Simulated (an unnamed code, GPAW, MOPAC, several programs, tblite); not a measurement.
**SnO (a single layer) from cheap methods to r2SCAN**

SnO as a single layer in vacuum is computed with 9 methods, from the cheapest up to r2SCAN.

Method: no spin polarisation, static lattice; gaps from single points on the cell relaxed beforehand with r²SCAN, in MOPAC, tblite, GPAW, the unnamed code (versions at each run).

## 1. Starting point

Symmetry: P3m1, No. 156, trigonal system. Conventional cell: a = 3.302 Å, b = 3.302 Å, c = 25.803 Å, α = 90.00°, β = 90.00°, γ = 120.00°. Around Sn (site symmetry 3m) lie 3 O at 2.15 Å. Around O (site symmetry 3m) lie 3 Sn at 2.15 Å.

Coordinates:

```xyz
2
Lattice="3.3022 0.0000 0.0000 -1.6511 2.8598 0.0000 0.0000 0.0000 25.8030" Properties=species:S:1:pos:R:3 pbc="T T T"
Sn    0.0000    1.9066    7.7020
O     1.6511    0.9533    8.6980
```

The cell holds a single layer (honeycomb monolayer) with vacuum along c; the form is built, and need not be the compound's stable one.

**Question.** The methods are PM6, PM7, GFN1-xTB (tblite), GFN2-xTB (tblite), PBE/single-zeta, coarse PBE, GLLB-SC, PBE, r2SCAN. What gap does r2SCAN give on this cell, and which other methods (full PBE left aside) come nearest to r2SCAN and farthest in gap?

```
                                      quantity                                       value
                                        r2SCAN                                 gap 1.88 eV
gap: nearest and farthest of the other methods  PBE/single-zeta (-0.03 eV), PM7 (+6.59 eV)
```

For the gap, of the 7 methods compared (full PBE left aside), PBE/single-zeta comes nearest to r2SCAN and PM7 is farthest. A minimal basis or a coarse cutoff and mesh shifts results by its own error, so closeness to r2SCAN can be chance. Cluster runs see only the k-points that fold onto the zone centre, so their gaps can miss the band edges. GLLB-SC is compared with its derivative discontinuity added. CPU times: 20 s (r2SCAN). r2SCAN is a yardstick, not the truth: it usually gives gaps below the measured ones. Spin-orbit coupling is left out throughout.

Hardware for the timed runs behind this: 1 to 2 threads of Arm Neoverse V2. The hosts were shared, and the unnamed code was a development build.
